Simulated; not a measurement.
Theory: DFT PBE, scalar-relativistic, plane waves, PAW, and for the lanthanide a 4f-in-core norm-conserving potential. All cells share a 690 eV cutoff and Γ-centred k meshes spaced at most about 0.3 Å⁻¹ (about 0.25 or finer for metals, 2π included). No spin polarisation.

Energies over the elements count from the elements' standard structures at the same level, with no fitted energy shifts.

All energies are static (0 K, no zero-point motion). Only the structures computed here compete, so a lower one can exist.

A search for SmBeB4 gave 4 distinct relaxed structures. Coordination counts B atoms around Be and Sm (those within 1.25 times the shortest such distance or 1.15 times the sum of covalent radii, 1.27 where that leaves under three; the shortest distance is added where it exceeds 1.18 times the sum of covalent radii). Cells relaxed within their symmetry can be saddle points.

Task: Which structure of SmBeB4 came out lowest?

Result: The one with space group P6/mmm (No. 191), reached from: ZrTaB4 type (P6/mmm). It has a = 3.113 Å, c = 6.888 Å, 9.6 Å³/atom, no gap on the mesh. Sm has 12 B at 2.76 Å and 6 Sm at 3.11 Å; Be has 12 B at 2.25 Å; B has 3 B at 1.80 Å, 3 Be at 2.25 Å, 1 B at 2.71 Å and 3 Sm at 2.76 Å. Its energy over the elements is −0.06 eV/atom. A negative formation energy is needed for stability but isn't enough: competing phases decide. An observed structure of this formula, if there is one, may be missing.

```
CELL_PARAMETERS angstrom
3.11330 0.00000 0.00000
-1.55665 2.69620 0.00000
0.00000 0.00000 6.88763
ATOMIC_POSITIONS crystal
Sm 0.00000 0.00000 0.00000
Be 0.00000 0.00000 0.50000
B 0.33333 0.66667 0.69669
B 0.33333 0.66667 0.30331
B 0.66667 0.33333 0.69669
B 0.66667 0.33333 0.30331
```

Task: How much higher is the F-43m structure with 22.4 Å³/atom and coordination Sm 4, Be 12 from 3.3 Å (reached from: random cell)?

Result: 1.86 eV/atom. It has no gap on its mesh. It holds B–B units of three or more atoms (shortest 1.73 Å).

Task: How much higher is the F-43m structure with 11.1 Å³/atom and coordination Sm 12, Be 12 from 2.6 Å (reached from: MgInCu4 type (F-43m))?

Result: 0.93 eV/atom. It has no gap on its mesh. It holds B–B units of three or more atoms (shortest 1.77 Å).

Some candidate types were left out of the draw beforehand, so a known form may be missing.

The lanthanide is trivalent by construction, without f bands, f moments or other valences. The reference runs of the other elements, and any phases without the lanthanide, used 420 eV, which shifts energies against them by under 10 meV/atom. The lanthanide's reference is the lowest of its hcp, dhcp and fcc cells.
